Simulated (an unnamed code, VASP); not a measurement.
# C20N in two plane-wave programs, part 2 of 3

Wanted: the spread between two codes on one cell, functional and k mesh. The cell is taken from a series of runs on this material, whose earlier steps may have relaxed, scaled, displaced or heated it; both programs get it as it stands.

VASP 6.6.1 and the unnamed code.

So far. Step 2 (VASP: single point, PBE, pair 1): The run ends at a pressure of 8.20 GPa, with forces up to 0.32 eV/Å.

**4. Side by side**

Known differences besides the potentials themselves: the cutoff is 420 eV in the unnamed code and 520 eV in VASP (PREC = Accurate, projectors in real space). Total energies have different zeros and are not compared.

Both answers:

```csv
quantity,unnamed code,VASP,difference
gap on the k mesh (eV),1.468,1.461,+0.007
```

Forces on 10 of the 63 atoms, those with the largest forces and the largest differences (eV/Å; atoms numbered as in POSCAR):

```csv
atom,"unnamed code x, y, z","VASP x, y, z"
C12,"0.008, 0.008, 0.057","0.010, 0.010, 0.037"
C18,"0.008, 0.057, 0.008","0.010, 0.037, 0.010"
C32,"0.057, 0.008, 0.008","0.037, 0.010, 0.010"
C54,"0.312, -0.050, -0.050","0.309, -0.046, -0.046"
C55,"-0.050, 0.312, -0.050","-0.046, 0.309, -0.046"
C56,"-0.050, -0.050, 0.312","-0.046, -0.046, 0.309"
C57,"-0.066, -0.066, -0.066","-0.070, -0.070, -0.070"
C58,"-0.121, 0.031, 0.031","-0.127, 0.029, 0.029"
C59,"0.031, -0.121, 0.031","0.029, -0.127, 0.029"
C60,"0.031, 0.031, -0.121","0.029, 0.029, -0.127"
```

The forces differ by 5.9 meV/Å r.m.s., which is 11.5 % of the r.m.s. force of 0.051 eV/Å (both taken over all components). A gap on the mesh is an upper bound, since the band edges may lie between its points. The cell carries a charge of -1 e against a uniform background, so its pressure also hangs on how the neutralising background is counted, and in a defect's cell a gap may be the spacing between its levels.

**5. VASP: single point, PBE, pair 2**

With cell and atoms fixed, the geometry can't cause a difference; cores, projectors, grids and the points listed under the comparison can.

The input, INCAR:

```
SYSTEM = C20N
PREC = Accurate
ENCUT = 520
EDIFF = 1E-06
NELM = 120
ISMEAR = -1
SIGMA = 0.01
LREAL = Auto
ALGO = Normal
GGA = PE
NELECT = 256
NBANDS = 176
LORBIT = 11
LWAVE = .FALSE.
LCHARG = .FALSE.
ISIF = 2
LASPH = .TRUE.
GGA_COMPAT = .FALSE.
EFERMI = MIDGAP
NCORE = 2
```

The input, POSCAR:

```
C20N
1.0
    7.1431247189      0.0000000000      0.0000000000
    0.0000000000      7.1431247189      0.0000000000
    0.0000000000      0.0000000000      7.1431247189
C N
60 3
Direct
    0.0000825457      0.0003782508      0.9996100487
    0.0020511648      0.2511402994      0.2503720973
    0.2508445943      0.0023468699      0.2503720973
    0.2508445943      0.2511402994      0.0015786678
    0.1257376943      0.1260333994      0.1252651973
    0.1284270735      0.3782204225      0.3774522204
    0.3779247174      0.1287227786      0.3774522204
    0.3779247174      0.3782204225      0.1279545765
    0.0014052612      0.0017009662      0.5005428628
    0.9986891448      0.2512371550      0.7488071950
    0.2509414499      0.9989848500      0.7488071950
    0.2516684067      0.2519641117      0.5058145757
    0.1243250376      0.1246207427      0.6240591566
    0.1241418413      0.3765571274      0.8760513144
    0.3762614223      0.1244375464      0.8760513144
    0.0014052612      0.5013110649      0.0009327641
    0.9986891448      0.7495753971      0.2504689529
    0.2516684066      0.5065827778      0.2511959096
    0.2509414499      0.7495753971      0.9982166478
    0.1243250376      0.6248273587      0.1238525406
    0.1241418413      0.8768195165      0.3757889253
    0.3762614223      0.8768195165      0.1236693443
    0.9995853729      0.5008876845      0.5001194824
    0.0020299412      0.7503062974      0.7495380952
    0.2520154519      0.4952447328      0.7483213919
    0.2520154519      0.7490895940      0.4944765308
    0.1287356146      0.6228355571      0.6220673550
    0.1261263352      0.8748346162      0.8740664140
    0.3778140277      0.6240117405      0.8720920876
    0.3778140277      0.8728602897      0.6232435384
    0.5010153598      0.0017009662      0.0009327641
    0.5062870727      0.2519641117      0.2511959097
    0.7492796920      0.9989848500      0.2504689529
    0.7492796920      0.2512371550      0.9982166478
    0.6245316536      0.1246207427      0.1238525406
    0.8765238114      0.1244375464      0.3757889253
    0.8765238114      0.3765571274      0.1236693443
    0.5005919794      0.9998810780      0.5001194824
    0.4949490278      0.2523111570      0.7483213919
    0.7500105923      0.0023256463      0.7495380952
    0.7487938890      0.2523111570      0.4944765308
    0.6225398520      0.1290313197      0.6220673550
    0.6237160354      0.3781097328      0.8720920876
    0.8745389110      0.1264220403      0.8740664140
    0.8725645846      0.3781097328      0.6232435384
    0.5005919794      0.5008876845      0.9991128759
    0.4949490278      0.7490895940      0.2515429549
    0.7487938890      0.4952447328      0.2515429549
    0.7500105923      0.7503062974      0.0015574442
    0.6225398520      0.6228355571      0.1282631176
    0.6237160354      0.8728602897      0.3773415307
    0.8725645846      0.6240117405      0.3773415307
    0.8745389110      0.8748346162      0.1256538382
    0.5068462794      0.7483355141      0.7475673120
    0.7480398090      0.5071419845      0.7475673120
    0.7480398090      0.7483355141      0.5063737824
    0.6354967133      0.6357924184      0.6350242163
    0.6242224561      0.8778057434      0.8770375412
    0.8775100382      0.6245181612      0.8770375412
    0.8775100382      0.8778057434      0.6237499591
    0.3626501681      0.3629458732      0.6364831431
    0.3626501681      0.6372513452      0.3621776711
    0.6369556401      0.3629458732      0.3621776711
```

The input, KPOINTS:

```
Automatic mesh
0
Gamma
1 1 1
0 0 0
```

Potentials, in the order of the species: C and N (PBE family, release 64).

The run is started by

```sh
> mpirun -np 8 vasp_gam
```

Numbers of over 12 decimals in the logs are rounded to 6 here.

What it wrote:

```text
[... set-up lines as in an earlier step ...]
 entering main loop
       N       E                     dE             d eps       ncg     rms          rms(c)
DAV:   1     0.192495619445E+04    0.19250E+04   -0.15702E+05   352   0.152E+03
DAV:   2    -0.389570077255E+03   -0.23145E+04   -0.21384E+04   472   0.352E+02
DAV:   3    -0.566918797151E+03   -0.17735E+03   -0.17495E+03   432   0.944E+01
DAV:   4    -0.571214234596E+03   -0.42954E+01   -0.42759E+01   448   0.154E+01
DAV:   5    -0.571292815049E+03   -0.78580E-01   -0.78442E-01   432   0.212E+00BRMIX: very serious problems
 the old and the new charge density differ
 old charge density:   255.00000 new  256.00000
    0.324E+01
DAV:   6    -0.553620176611E+03    0.17673E+02   -0.16004E+01   408   0.987E+00    0.189E+01
DAV:   7    -0.548647471249E+03    0.49727E+01   -0.14712E+01   440   0.874E+00    0.566E+00
DAV:   8    -0.548659528260E+03   -0.12057E-01   -0.11189E+00   432   0.277E+00    0.204E+00
DAV:   9    -0.548654401189E+03    0.51271E-02   -0.22574E-01   424   0.128E+00    0.912E-01
[...]
DAV:  14    -0.548651999084E+03   -0.17624E-04   -0.44927E-05   432   0.170E-02    0.740E-03
DAV:  15    -0.548652001597E+03   -0.25133E-05   -0.67978E-06   432   0.630E-03    0.489E-03
DAV:  16    -0.548652001621E+03   -0.23130E-07   -0.81150E-07   248   0.234E-03
   1 F= -.54865200E+03 E0= -.54865200E+03  d E =0.000000E+00
```

From OUTCAR (step 5):

```text
  Total       19.0078153     19.0078153     19.0078153     -0.0261910     -0.0261910     -0.0261910
  in kB       83.5560856     83.5560856     83.5560856     -0.1151325     -0.1151325     -0.1151325
  external PRESSURE =      83.5560856 kB  Pullay stress =       0.0000000 kB

 POSITION                                       TOTAL-FORCE (eV/Angst)
 -----------------------------------------------------------------------------------
      0.00059      0.00270      7.14034         0.010202      0.010202      0.010202
      0.01465      1.79393      1.78844         0.004940      0.003641      0.003641
      1.79181      0.01676      1.78844         0.003641      0.004940      0.003641
      1.79181      1.79393      0.01128         0.003641      0.003641      0.004940
      0.89816      0.90027      0.89478         0.005049      0.005049      0.005049
      0.91737      2.70168      2.69619        -0.039123      0.012504      0.012504
      2.69956      0.91948      2.69619         0.012504     -0.039123      0.012504
      2.69956      2.70168      0.91400         0.012504      0.012504     -0.039123
      0.01004      0.01215      3.57544        -0.131655     -0.131655     -0.127301
      7.13376      1.79462      5.34882        -0.016304      0.003057      0.049709
      1.79251      7.13587      5.34882         0.003057     -0.016304      0.049709
      1.79770      1.79981      3.61310        -0.017458     -0.017458     -0.138370
      0.88807      0.89018      4.45773         0.014742      0.014742      0.120433
      0.88676      2.68979      6.25774         0.024377     -0.040792      0.021211
[...]
-----------------------------------------------------------------------------------
    total drift:                               -0.038816     -0.038812     -0.038816

  FREE ENERGIE OF THE ION-ELECTRON SYSTEM (eV)
  ---------------------------------------------------
  free  energy   TOTEN  =      -548.6520016206 eV

  energy  without entropy=     -548.6520016206  energy(sigma->0) =     -548.65200162

[... 2 parts as in an earlier step ...]

[... 1 further part left out ...]
[key lines of the parts left out:]
E-fermi :  12.7692
```

The run ends at a pressure of 8.36 GPa, with forces up to 0.66 eV/Å.

**6. The unnamed code: single point, PBE, pair 2**

The same cell, functional, mesh and smearing now go to the unnamed code.

The cell is taken from a series of runs on this material, whose earlier steps may have relaxed, scaled, displaced or heated it; both programs get it as it stands.

The input, input.yaml:

```yaml
crystal:
  lattice:
    - [7.14312472, 0.0, 0.0]
    - [0.0, 7.14312472, 0.0]
    - [0.0, 0.0, 7.14312472]
  atoms:
    - { symbol: C, position: [8.047909e-05, 0.00038020434, -0.00038983833] }
    - { symbol: C, position: [0.00205023639, 0.25114038181, 0.25037251724] }
    - { symbol: C, position: [0.25084298361, 0.00234964543, 0.25037078638] }
    - { symbol: C, position: [0.2508452851, 0.25114202765, 0.00157682058] }
    - { symbol: C, position: [0.12573618859, 0.1260365472, 0.12526355519] }
    - { symbol: C, position: [0.12842459139, 0.37822356572, 0.37745151936] }
    - { symbol: C, position: [0.37792170936, 0.12872662061, 0.37745162143] }
    - { symbol: C, position: [0.37792377902, 0.37822252572, 0.12795321657] }
    - { symbol: C, position: [0.00140721507, 0.00170084233, 0.50054180431] }
    - { symbol: C, position: [-0.00131169177, 0.2512379171, 0.74880608781] }
    - { symbol: C, position: [0.25094077527, -0.00101366112, 0.7488066324] }
    - { symbol: C, position: [0.25166701631, 0.25196704647, 0.50581362367] }
    - { symbol: C, position: [0.12432468424, 0.1246227179, 0.62405678026] }
    - { symbol: C, position: [0.12414126032, 0.37655960757, 0.87604824923] }
    - { symbol: C, position: [0.37626215964, 0.12443609383, 0.87605296492] }
    - { symbol: "N", position: [0.36264975965, 0.36294369351, 0.63648553619] }
    - { symbol: C, position: [0.00140334494, 0.50131172655, 0.00093175709] }
    - { symbol: C, position: [-0.00131210745, 0.74957652841, 0.25046921981] }
    - { symbol: C, position: [0.2516661121, 0.50658373964, 0.25119325084] }
    - { symbol: C, position: [0.25093752615, 0.74957761561, -0.00178358026] }
    - { symbol: C, position: [0.12432187076, 0.62482882005, 0.12385110035] }
    - { symbol: C, position: [0.1241436317, 0.87682014105, 0.37578651739] }
    - { symbol: "N", position: [0.36265203552, 0.63724655891, 0.36218073812] }
    - { symbol: C, position: [0.37625943438, 0.87682046595, 0.12367059158] }
    - { symbol: C, position: [-0.00041658575, 0.5008902558, 0.50011857631] }
    - { symbol: C, position: [0.00202854734, 0.75030865995, 0.74953793955] }
    - { symbol: C, position: [0.25201477129, 0.49524881201, 0.74832054772] }
    - { symbol: C, position: [0.25201546816, 0.74909078693, 0.49447382881] }
    - { symbol: C, position: [0.128734663, 0.62283935707, 0.62206491728] }
    - { symbol: C, position: [0.12612423589, 0.87483679855, 0.87406525231] }
    - { symbol: C, position: [0.37781083523, 0.62401534196, 0.87209459486] }
    - { symbol: C, position: [0.37781328667, 0.87286097372, 0.62324381484] }
    - { symbol: C, position: [0.50101575654, 0.00170083063, 0.00093399314] }
    - { symbol: C, position: [0.50628706295, 0.251966626, 0.25119680444] }
    - { symbol: C, position: [0.74928004757, -0.00101369943, 0.2504701946] }
    - { symbol: C, position: [0.74927765661, 0.25123948255, -0.00178397467] }
    - { symbol: C, position: [0.62453256846, 0.12462298431, 0.12385328416] }
    - { symbol: "N", position: [0.6369580332, 0.36294546468, 0.36217573344] }
    - { symbol: C, position: [0.87652518167, 0.12443654568, 0.37578914644] }
    - { symbol: C, position: [0.87652228203, 0.37655808454, 0.1236693408] }
    - { symbol: C, position: [0.50058883897, -0.00011707547, 0.50012011625] }
    - { symbol: C, position: [0.49494753572, 0.25230944122, 0.74832310162] }
    - { symbol: C, position: [0.75000887227, 0.00232733027, 0.74953703368] }
    - { symbol: C, position: [0.74879180596, 0.25231228887, 0.49447439089] }
    - { symbol: C, position: [0.62253803662, 0.12903302882, 0.62206679958] }
    - { symbol: C, position: [0.62371339188, 0.37811158862, 0.87209158847] }
    - { symbol: C, position: [0.87453856402, 0.12642352589, 0.87406630415] }
    - { symbol: C, position: [0.87256146099, 0.37811009217, 0.62324214044] }
    - { symbol: C, position: [0.50058871546, 0.50089178977, -0.00088701193] }
    - { symbol: C, position: [0.49494705511, 0.74909103485, 0.25154366034] }
    - { symbol: C, position: [0.7487924729, 0.49524896017, 0.25154349756] }
    - { symbol: C, position: [0.75000849756, 0.75030896669, 0.00155715406] }
    - { symbol: C, position: [0.62253713155, 0.62283928582, 0.12826236] }
    - { symbol: C, position: [0.62371336478, 0.87286186413, 0.37734340819] }
    - { symbol: C, position: [0.87256344156, 0.62401457493, 0.37734137156] }
    - { symbol: C, position: [0.87453792106, 0.87483504243, 0.12565445196] }
    - { symbol: C, position: [0.50684708378, 0.74833922277, 0.74756840563] }
    - { symbol: C, position: [0.74803759303, 0.50714262571, 0.74756463565] }
    - { symbol: C, position: [0.74803778544, 0.7483376278, 0.50637233693] }
    - { symbol: C, position: [0.63549300097, 0.63579778158, 0.63502256527] }
    - { symbol: C, position: [0.62422222971, 0.87780971259, 0.87703907692] }
    - { symbol: C, position: [0.8775065125, 0.62451974788, 0.87703500866] }
    - { symbol: C, position: [0.87750993208, 0.87780640286, 0.62374859881] }
  host:
    repeats: [2, 2, 2]
    atoms:
      - { symbol: C, position: [0.0, 0.0, 0.0] }
      - { symbol: C, position: [0.0, 0.5, 0.5] }
      # ... 6 more atoms of the perfect host
total_charge: -1
basis:
  ecutwfc: 420
  xc_grid: 2
hamiltonian:
  xc: pbe
kpoints:
  mp_grid: { grid: [1, 1, 1] }
scf:
  occupations: { method: fermi_dirac, width: 0.01 }
  max_iter: 80
output:
  forces: true
  charged_corrections:
    epsilon: 5.85
    static_epsilon: 5.85
    defect_position: [0.5, 0.5, 0.5]
checkpoint:
  read: "../qm1.relax_smeared.run"
  write: "../cc0.qm1.lm0.5.run"
  compress: false
  write_wavefunctions: false
  write_every: 100000
```

The run is started by

```sh
> dft run input.yaml --threads 4 --pin off --max-ram 8478MiB --backend cpu --events-out ev --progress --plain --runs-dir out
```

What it wrote:

```text
[...]
Crystal: 63 atoms, lattice volume = 364.472 Å³
Basis set: ecut = 420 eV, 7123 PW (Γ), exchange–correlation on 96×96×96 points (8 copies of the dense FFT grid, shifted against one another)
Bands: 191, of which v1, the nominal top of the filled ones, is band 128 counted from 1 (127 counted from 0)
Symmetry: 6 space group operations
[...]
k-points: 1
[...]
atom  61  C      0.24335970    -0.06577524    -0.06577524
  atom  62  C     -0.06577524     0.24335970    -0.06577524
  atom  63  C     -0.06577524    -0.06577524     0.24335970
  max |Σ_I F_I| component: 4.25e-5 eV/Å
--- Charged-cell corrections in eV (Makov–Payne, q = -1.000 e, ε = 5.850) ---
[...]
E_corr1          = +0.488858  (monopole, q²α_M/2εL)
[...]
--- Band table (eV) ---
  k-point 0: bands = [... 124 lower, 12.3746, 13.4418, 13.4418, 15.4862, 17.1093, 17.1370, 17.1370, 17.3812, ... 16 higher]
[key lines of the parts left out:]
SCF converged after 6 iterations
Free energy (F): -16174.882280 eV
Fermi energy:    16.297136 eV
```

Elapsed: 3.7 s, on 4 threads of Arm Neoverse V2, shared host; peak memory 0.48 GiB.

**7. Comparison**

Compared:

```csv
quantity,unnamed code,VASP,difference
gap on the k mesh (eV),1.623,1.616,+0.007
```

Forces on 10 of the 63 atoms, those with the largest forces and the largest differences (eV/Å; atoms numbered as in POSCAR):

```csv
atom,"unnamed code x, y, z","VASP x, y, z"
C12,"-0.019, -0.019, -0.116","-0.017, -0.017, -0.138"
C18,"-0.019, -0.116, -0.019","-0.017, -0.138, -0.017"
C32,"-0.116, -0.019, -0.019","-0.138, -0.017, -0.017"
C54,"-0.631, 0.105, 0.105","-0.641, 0.111, 0.111"
C55,"0.105, -0.631, 0.105","0.111, -0.641, 0.111"
C56,"0.105, 0.105, -0.631","0.111, 0.111, -0.641"
C58,"0.243, -0.066, -0.066","0.243, -0.069, -0.069"
C59,"-0.066, 0.243, -0.066","-0.069, 0.243, -0.069"
C60,"-0.066, -0.066, 0.243","-0.069, -0.069, 0.243"
N61,"0.162, 0.162, 0.069","0.161, 0.161, 0.077"
```

The forces differ by 6.3 meV/Å r.m.s., which is 5.9 % of the r.m.s. force of 0.106 eV/Å (both taken over all components). A gap on the mesh is an upper bound, since the band edges may lie between its points. The cell carries a charge of -1 e against a uniform background, so its pressure also hangs on how the neutralising background is counted, and in a defect's cell a gap may be the spacing between its levels.

(Continued in part 3 of 3.)

[Lines on the potential files, build, host, timing and source positions are cut from VASP's logs without a mark.]

[Logs are printed without paths, hosts, clocks, repeated set-up lines and the standing remarks that a program may print on its own settings, such as how far it seeks lower states.]

[Hosts, paths, dates, database ids (printed as entryN), source tags and the programs' standing remarks are cut or masked in the printed files.]

[VASP runs that did not converge can be left out without a line of their own.]
